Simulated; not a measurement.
**TaTi2Si3: competing structures**

Level of theory: DFT PBE, scalar-relativistic, plane waves, PAW. Settings: cutoff 420 eV, Γ-centred meshes spaced at most about 0.3 Å⁻¹, and about 0.25 Å⁻¹ or finer for metals (2π included), Gaussian smearing. Spin is collinear in cells that carry moments; the others ran without spin or lost their moments.

Energies over the elements count from the elements' standard structures at the same level, with no fitted energy shifts.

These are static total energies at zero pressure. Larger cells and other orderings weren't all tried, so the list isn't exhaustive. These runs have no spin–orbit coupling, which can matter for Ta. The magnetic state reached may not be the lowest.

Invented guesses were relaxed alike, and ends that match in structure, energy and magnetic state were merged. ΔE counts from the first row. Coordination counts Si atoms around Ta and Ti (those within 1.25 times the shortest such distance or 1.15 times the sum of covalent radii; a plus sign parts nearer from farther groups; the shortest distance is added where it is long for a bond; a slash parts the counts of unlike sites). The ends were matched against large subsets of the Crystallography Open Database and the Materials Project, so a missing match doesn't prove that a structure is unreported.

```tsv
#	reached from	type and space group	atoms	Å³/atom	coordination	ΔE (meV/atom)	gap on mesh (eV)	moments	in databases
1	Ge3Te2Se type (P-3m1)	P-3m1 (No. 164)	6	16.7	Ta 6, Ti 6	0	0.00	none	no match
2	CeGa3Pd2 type (P6/mmm)	P6/mmm (No. 191)	6	15.6	Ta 12, Ti 6	147	0.00	none	no match
3	random cell	P4/mmm (No. 123)	6	20.8	Ta 8 from 3.5 Å, Ti 2/6	1083	0.00	none	no match
4	random cell	P4/mmm (No. 123)	6	27.0	Ta 2, Ti 2+4	1313	0.00	parallel, 0.5 μB	no match
```

The lowest: Space group P-3m1 (No. 164), trigonal, a = 3.598 Å, c = 8.925 Å. Ti has 6 Si at 2.53–2.56 Å, 9 Ti at 3.60–3.64 Å and 3 Ta at 3.62 Å; Ta has 6 Si at 2.58 Å, 6 Ta at 3.60 Å and 6 Ti at 3.62 Å; Si on a site of symmetry -3m has 6 Ti at 2.56 Å; Si on a site of symmetry 3m has 3 Ti at 2.53 Å and 3 Ta at 2.58 Å. Its energy over the elements is −0.33 eV/atom. It lies below the elements, which doesn't yet make it stable against other compounds or structures. An observed structure of this formula, if there is one, may be missing.

Space group P-3m1 (No. 164). a = 3.598 Å, b = 3.598 Å, c = 8.925 Å, α = 90.00°, β = 90.00°, γ = 120.00°
```json
{"atom": "Ti", "site": "2d", "symmetry": "3m.", "x": "0.3333", "y": "0.6667", "z": "0.6675"}
{"atom": "Ta", "site": "1a", "symmetry": "-3m.", "x": "0.0000", "y": "0.0000", "z": "0.0000"}
{"atom": "Si", "site": "1b", "symmetry": "-3m.", "x": "0.0000", "y": "0.0000", "z": "0.5000"}
{"atom": "Si", "site": "2d", "symmetry": "3m.", "x": "0.3333", "y": "0.6667", "z": "0.1706"}
```

The second: Space group P6/mmm (No. 191), hexagonal, a = 5.088 Å, c = 4.187 Å. Ti is surrounded by 6 Si at 2.56 Å, 3 Ta at 2.94 Å and 3 Ti at 2.94 Å; around Ta lie 6 Ti at 2.94 Å and 12 Si at 3.29 Å; Si has 4 Si at 2.54 Å, 4 Ti at 2.56 Å and 4 Ta at 3.29 Å. Counting Si atoms around Ta and Ti, the first has Ta 6, Ti 6 and the second has Ta 12, Ti 6. The second holds Si–Si nets (shortest 2.54 Å); in the first the shortest Si–Si distance is 3.60 Å. Cells relaxed within their symmetry can be saddle points.

```yaml
crystal:
  lattice:
    - [5.08755, 0.00000, 0.00000]
    - [-2.54378, 4.40595, 0.00000]
    - [0.00000, 0.00000, 4.18730]
  atoms:
    - { symbol: Ti, position: [0.33333, 0.66667, 0.00000] }
    - { symbol: Ti, position: [0.66667, 0.33333, 0.00000] }
    - { symbol: Ta, position: [0.00000, 0.00000, 0.00000] }
    - { symbol: Si, position: [0.50000, 0.00000, 0.50000] }
    - { symbol: Si, position: [0.50000, 0.50000, 0.50000] }
    - { symbol: Si, position: [0.00000, 0.50000, 0.50000] }
```

Some structure types and database cells were kept out of the candidates from the start, so a known form may be missing.
